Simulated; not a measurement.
Level of theory: DFT PBE, scalar-relativistic, plane waves, PAW. All cells share a 420 eV cutoff and Γ-centred k meshes spaced at most about 0.3 Å⁻¹ (about 0.25 or finer for metals, 2π included). No spin polarisation.

All energies are static (0 K, no zero-point motion).

Two forms of RbGe₂ were relaxed alike.

A. Space group P4/mmm (No. 123), tetragonal, a = 3.633 Å, c = 13.063 Å. Rb is surrounded by 4 Rb at 3.63 Å and 9 Ge at 3.67–3.88 Å; Ge on a site of symmetry 4mm has 1 Ge at 2.51 Å, 4 Ge at 2.86 Å, 4 Ge at 3.63 Å and 4 Rb at 3.67 Å; around Ge on a site of symmetry 4/mmm lie 8 Ge at 2.86 Å, 4 Ge at 3.63 Å and 2 Rb at 3.88 Å; around Ge on a second site of symmetry 4/mmm lie 4 Ge at 3.63 Å and 8 Rb at 3.69 Å.

B. Space group Pmmm (No. 47), orthorhombic, a = 3.347 Å, b = 4.983 Å, c = 6.114 Å. Around Rb lie 2 Rb at 3.35 Å and 8 Ge at 3.70 Å; Ge has 2 Ge at 2.48–2.50 Å, 2 Ge at 3.35 Å and 4 Rb at 3.70 Å.

Task: Which is lower in energy, and by how much?

Result: A is lower, by 98 meV/atom. A has space group P4/mmm (No. 123), 28.7 Å³/atom and no gap on its mesh; B has space group Pmmm (No. 47), 34.0 Å³/atom and no gap. Counting Ge atoms around Rb (those within 1.25 times the shortest such distance or 1.15 times the sum of covalent radii), A has Rb 9 and B has Rb 8. A holds Ge–Ge pairs (shortest 2.51 Å); B holds Ge–Ge chains (shortest 2.48 Å). The denser one is the lower, and pressure would at first widen the difference. Even the lower one lies +0.17 eV/atom against the reference forms of the elements (uncorrected), so neither is stable at this level. Both come from invented guesses. The lowest form computed isn't among them: it has the ThSi2 type, space group I4_1/amd (No. 141), 31.0 Å³/atom and lies 100 meV/atom below the best shown.

Cells relaxed within their symmetry can be saddle points. Some structure types and database cells were kept out of the candidates from the start, so a known form may be missing.
